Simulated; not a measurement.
Method: DFT PBE, scalar-relativistic, plane waves, PAW, and for the lanthanide a 4f-in-core norm-conserving potential. All cells share a 630 eV cutoff and Γ-centred k meshes spaced at most about 0.3 Å⁻¹ (about 0.25 or finer for metals, 2π included). No spin polarisation.

All energies are static (0 K, no zero-point motion).

Two relaxed structures of Dy₂B:

1.

```
Dy B
1.0
     4.31316    0.00000    0.00000
     0.00000    4.31316    0.00000
     0.00000    0.00000    6.76753
Dy B
4 2
Direct
  0.00000 0.50000 0.38792
  0.50000 0.00000 0.61208
  0.00000 0.00000 0.00000
  0.50000 0.50000 0.00000
  0.00000 0.50000 0.75503
  0.50000 0.00000 0.24497
```

2.

```
Dy B
1.0
     0.00000    3.19378    3.19378
     3.19378    0.00000    3.19378
     3.19378    3.19378    0.00000
Dy B
2 1
Direct
  0.75000 0.75000 0.75000
  0.25000 0.25000 0.25000
  0.00000 0.00000 0.00000
```

Task: Which is lower in energy, and by how much?

Result: Cell 2 is lower, by 55 meV/atom. Cell 1 has space group P4/nmm (No. 129), 21.0 Å³/atom and no gap on its mesh; cell 2 has the anti-fluorite type, space group Fm-3m (No. 225), 21.7 Å³/atom and no gap. Counting B atoms around Dy (those within 1.25 times the shortest such distance or 1.15 times the sum of covalent radii, 1.27 where that leaves under three; a plus sign parts nearer from farther groups; a slash parts the counts of unlike sites), cell 1 has Dy 4/1+4 and cell 2 has Dy 4. The lower one is the more open, so pressure narrows the difference. Even the lower one lies +0.07 eV/atom against the reference forms of the elements (uncorrected), so neither is stable at this level. Both come from invented guesses.

Cells relaxed within their symmetry can be saddle points.

The lanthanide is trivalent by construction, without f bands, f moments or other valences.
